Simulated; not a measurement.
A plane-wave DFT run (scalar-relativistic PAW potentials unless the input names others): input and command.

```yaml
crystal:
  lattice:
    - [3.8084002137, 0.0, 0.0]
    - [0.0, 3.8084002137, 0.0]
    - [0.0, 0.0, 30.0]
  atoms:
    - { symbol: Zn, position: [0.0, 0.0, 0.5] }
    - { symbol: Zn, position: [0.5, 0.5, 0.5] }
    - { symbol: O, position: [0.0, 0.5, 0.5210805814] }
    - { symbol: O, position: [0.5, 0.0, 0.4789194186] }
  periodic: [true, true, false]
basis:
  ecutwfc: 420
kpoints:
  mp_grid: { grid: [8, 8, 1] }
hamiltonian:
  xc: pbe
  dispersion: d3bj
  hubbard: { sites: [{ species: O, l: f, u_eff: 4.0 }] }
scf:
  occupations: { method: gaussian, width: 0.02 }
  max_iter: 50
output:
  forces: true
  eigenvalues: true
  stress: true
```

```bash
dft run input.yaml --threads 2 --pin off --max-ram 5120MiB --backend cpu --events-out ev --progress --plain --runs-dir out
```

**Question.** What is wrong with this input?

**Answer.** The program refuses it, because of a U on a shell that isn't there (hamiltonian.hubbard: not typed → {"sites": [{"species": "O", "l": "f", "u_eff": 4.0}]}). Without that key it is accepted.

Abridged log:
```
Error: inconsistent input (hamiltonian.hubbard.sites[].l, hamiltonian.hubbard.sites[].shell): the file of O doesn't list 4f, and it can't be added: PBE doesn't bind the shell 4f of the free atom, whose level lies at +1.15 eV. Type an atom or ion with it (hamiltonian.pseudopotentials.projection_atoms), take another file or name another shell
```